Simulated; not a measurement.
The system is TiO.

```
Ti O
1.0
     3.00939    0.00000    0.00000
     0.00000    3.00939    0.00000
     0.00000    0.00000    3.68042
Ti O
1 1
Direct
  0.00000 0.00000 0.00000
  0.00000 0.00000 0.50000
```

The cell was built by a generator and needn't be a form met in nature.

* Program: an electronic-structure code
* Task: relaxation of cell and atoms
* Functional: PBE
* Dispersion: D3(BJ)
* Potentials or basis: built-in PAW
* Cutoff: 420 eV (not typed: the program's choice for these potentials)
* k mesh: 9 × 9 × 7
* Occupations: fermi-dirac, width 0.05 eV
* Spin: no spin polarisation

At the start: volume 16.67 Å³/atom.

Question: Where does the relaxation end?

Answer: It ends after 8 steps and the volume is 15.93 Å³/atom (-4.4 %); space group P4/mmm (No. 123, to 0.05 Å).

The path:
| step | energy change (eV) | largest force (eV/Å) | volume (Å³) |
| --- | --- | --- | --- |
| 1 | 0.0000 | 0.0000 | 33.33 |
| 2 | -0.0101 | 0.0000 | 31.10 |
| 3 | -0.0129 | 0.0000 | 32.03 |
| 4 | -0.0131 | 0.0000 | 31.96 |
| 5 | -0.0131 | 0.0000 | 31.95 |
| 6 | -0.0107 | 0.0000 | 31.95 |
| 7 | -0.0110 | 0.0000 | 31.87 |
| 8 | -0.0108 | 0.0000 | 31.87 |

Final structure:
```yaml
crystal:
  lattice:
    - [2.94696, 0.00000, 0.00000]
    - [0.00000, 2.94696, 0.00000]
    - [0.00000, 0.00000, 3.66923]
  atoms:
    - { symbol: Ti, position: [0.00000, 0.00000, 0.00000] }
    - { symbol: O, position: [0.00000, 0.00000, 0.50000] }
```

Caveat: the plane-wave basis is chosen anew once the cell has moved, so the energies of steps on either side of that aren't comparable; the pressure holds a Pulay correction of +0.4 GPa for the finite cutoff; pairwise dispersion overbinds metals, which lowers pressure and volume.

Run time: the PBE+D3(BJ) cell relaxation behind this (2 atoms in its input) took 6.6 s on 2 threads of Arm Neoverse V2, with a peak memory of 0.32 GiB. Command: `dft run input.yaml --threads 2 --pin off --max-ram 5632MiB --backend cpu --events-out ev --progress --plain --runs-dir out`. The host was shared with other jobs. The program was a development build.
